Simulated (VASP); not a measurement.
# Ni: exchange constants from collinear orders

Ni, Im-3m (no. 229), 8 atoms in the cell. PBEsol, collinear orders mapped on a Heisenberg model; PAW potentials Ni (PBE set).

Supercell matrix: 2, 0, 0, 0, 2, 0, 0, 0, 2; U: none.

## Input

INCAR.step1:
```
SYSTEM = Ni
PREC     = Accurate       ! precision mode
ENCUT    = 450            ! plane-wave cutoff, eV
EDIFF    = 1E-6           ! SCF threshold, eV
NELM     = 200            ! most SCF steps
ALGO     = Normal         ! electronic algorithm
ISMEAR   = 1              ! smearing method
SIGMA    = 0.1            ! smearing width, eV
LREAL    = .FALSE.        ! projectors in reciprocal space
LASPH    = .TRUE.         ! aspherical terms in the spheres
LMAXMIX  = 4              ! l up to which the mixer works
LORBIT   = 11             ! projections on sites
LWAVE    = .FALSE.        ! write WAVECAR
LCHARG   = .FALSE.        ! write CHGCAR
GGA      = PS             ! functional
ISPIN    = 2              ! spin polarisation
AMIX     = 0.2          
BMIX     = 1E-4         
AMIX_MAG = 0.8          
BMIX_MAG = 1E-4         
MAGMOM   = 1.5 1.5 1.5 1.5 1.5 1.5 1.5 1.5 ! initial moments
```

INCAR.step2, as INCAR.step1 but for:
```
- MAGMOM = 1.5 1.5 1.5 1.5 1.5 1.5 1.5 1.5
+ MAGMOM = 1.5 1.5 1.5 1.5 -1.5 -1.5 -1.5 -1.5
```

INCAR.step3 to INCAR.step5 change the same tag again: MAGMOM = 1.5 -1.5 -1.5 1.5 -1.5 1.5 1.5 -1.5, 1.5 1.5 1.5 -1.5 1.5 -1.5 -1.5 -1.5, 1.5 1.5 1.5 1.5 1.5 -1.5 -1.5 -1.5.

KPOINTS:
```
k-points
0
Gamma
  9 9 9
```

POSCAR:
```
Ni
1.0
   -2.7674309400      2.7674309400      2.7674309400
    2.7674309400     -2.7674309400      2.7674309400
    2.7674309400      2.7674309400     -2.7674309400
Ni
8
Direct
    0.0000000000      0.0000000000      0.0000000000
    0.0000000000      0.0000000000      0.5000000000
    0.0000000000      0.5000000000      0.0000000000
    0.0000000000      0.5000000000      0.5000000000
    0.5000000000      0.0000000000      0.0000000000
    0.5000000000      0.0000000000      0.5000000000
    0.5000000000      0.5000000000      0.0000000000
    0.5000000000      0.5000000000      0.5000000000
```

Commands (each step's output is kept before the next begins):
```
cat potpaw_PBE.64/Ni/POTCAR > POTCAR
cp INCAR.step1 INCAR
mpirun -np 4 vasp_std > vasp.out
rm WAVECAR CHG
cp INCAR.step2 INCAR
mpirun -np 4 vasp_std > vasp.out
rm WAVECAR CHG
cp INCAR.step3 INCAR
mpirun -np 4 vasp_std > vasp.out
rm WAVECAR CHG
cp INCAR.step4 INCAR
mpirun -np 4 vasp_std > vasp.out
rm WAVECAR CHG
cp INCAR.step5 INCAR
mpirun -np 4 vasp_std > vasp.out
```

## Result

- Lowest order (signs of the moments, atom by atom): parallel

Magnetic orders; + and - are the signs of the moments in the order of the atoms:

| Order of the moments | Energy (meV per magnetic atom) | Moment (muB) | Gap (eV) | Order kept, with moments over 0.3 muB |
|---|---|---|---|---|
| parallel | 0.0 | 0.57 | 0.00 | yes |
| ++++---- | 8.8 | 0.00 | 0.00 | no |
| +--+-++- | 8.8 | 0.00 | 0.00 | no |
| +++-+--- | 8.8 | 0.00 | 0.00 | no |
| +++++--- | 8.8 | 0.00 | 0.00 | no |

Limits: In all orders but one at most, moments turn over or end below 0.3 muB, so no exchange constants are given; only collinear orders were run.

VASP 6.6.1 took 861 s on 4 cores (AMD EPYC 9R45 (Zen 5)), a shared host.
